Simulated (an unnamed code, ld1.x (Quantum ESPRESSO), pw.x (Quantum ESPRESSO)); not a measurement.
**What a changed setting does to a pw.x run (sc P)**

Potential: norm-conserving RRKJ (Kleinman–Bylander form), ld1.x (Quantum ESPRESSO) 7.5, PBE; core [Ne], reference 3s1.75 3p3.25; waves: 3p (bound): rc 1.65 bohr; 3d channel at -0.1 Ry: rc 1.60 bohr; 3s (bound): rc 1.20 bohr; local part: the s channel; core correction: none.

The reference run (k-mesh 13³, cutoffs 120/480 Ry, Fermi–Dirac 0.01 Ry, mixing_beta 0.4, conv_thr 1e-9, no spin) gives 0.13 GPa at 14.621 Å³/atom, where all-electron LAPW gives 0.27 GPa. This run, with its own iteration cap, changes degauss to 0, a wrong or extreme entry chosen on purpose.

```
&control
  calculation='scf', prefix='x', pseudo_dir='./', outdir='./tmp', tstress=.true., disk_io='none'
/
&system
  ibrav=0, nat=1, ntyp=1, ecutwfc=120, ecutrho=480, nbnd=9,
  occupations='smearing', smearing='fd', degauss=0
/
&electrons
  conv_thr=1e-09, mixing_beta=0.4, electron_maxstep=70
/
ATOMIC_SPECIES
P 1.0 P.UPF
CELL_PARAMETERS angstrom
  2.44526365 0.00000000 0.00000000
  0.00000000 2.44526365 0.00000000
  0.00000000 0.00000000 2.44526365
ATOMIC_POSITIONS crystal
P 0.0000 0.0000 0.0000
K_POINTS automatic
13 13 13 0 0 0
```

```bash
pw.x < P.scf.in > P.scf.out
```

Task: How does the run end?

Result: It stops with "set_occupations: smearing requires a value for gaussian broadening (degauss)".

```
Error in routine  set_occupations (1):
      smearing requires a value for gaussian broadening (degauss)
```

One of the runs behind this took 1.3 s on one thread of Arm Neoverse V2. The host was shared, so the time is rough.
